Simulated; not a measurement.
**SrNbO₃: rattling a relaxed structure**

It was reached by relaxing an invented guess, and it needn't be the stable form of this composition.

Method: DFT PBE, scalar-relativistic, plane waves, PAW. Settings: cutoff 420 eV, Γ-centred mesh 10×10×10 on the computed 5-atom cell, Gaussian smearing of 0.10 eV; no spin polarisation.

The cell below (5 atoms, space group Pm-3m (No. 221)) is relaxed within its symmetry.

```
CELL_PARAMETERS angstrom
4.06193 0.00000 0.00000
0.00000 4.06193 0.00000
0.00000 0.00000 4.06193
ATOMIC_POSITIONS crystal
Sr 0.00000 0.00000 0.00000
Nb 0.50000 0.50000 0.50000
O 0.50000 0.00000 0.50000
O 0.00000 0.50000 0.50000
O 0.50000 0.50000 0.00000
```

For the test a repeat of it with 10 atoms (edges 4.06, 4.06, 8.12 Å) was strained at random (σ = 1.5 % a component), the atoms were moved at random (σ = 0.10 Å), and all was relaxed again on a coarse 6×6×4 mesh (in the run’s order of axes) with 0.20 eV smearing, with no symmetry imposed.

An odd number of electrons in the primitive cell allows no gap without spin; a larger cell or a magnetic state could open one. The cell is a metal run without spin; a magnetic state may lie lower.

Question: Does it come back?

Answer: It returns, within 1 meV/atom of the unmoved cell on that mesh and with the same symmetry when read at 0.1 Å (C2/m at 0.01 Å, so small strains and shifts remain). So it is stable against the distortions that fit this cell and that this random move excites. Modes that don't fit the cell aren't tested.

Wall times, where recorded: PBE single point (10 atoms), 16 s; PBE cell relaxation (2 runs, 5 to 10 atoms), 39 s to 6.9 min each. They ran on one thread of Intel Xeon at 2.7 GHz. Launch command: `dft run input.yaml --threads 1 --pin off --max-ram 2560MiB --backend cpu --events-out ev --progress --plain --runs-dir out`. Each time covers all that its run computed. The hosts were shared, so the times are rough. The program was a development build.
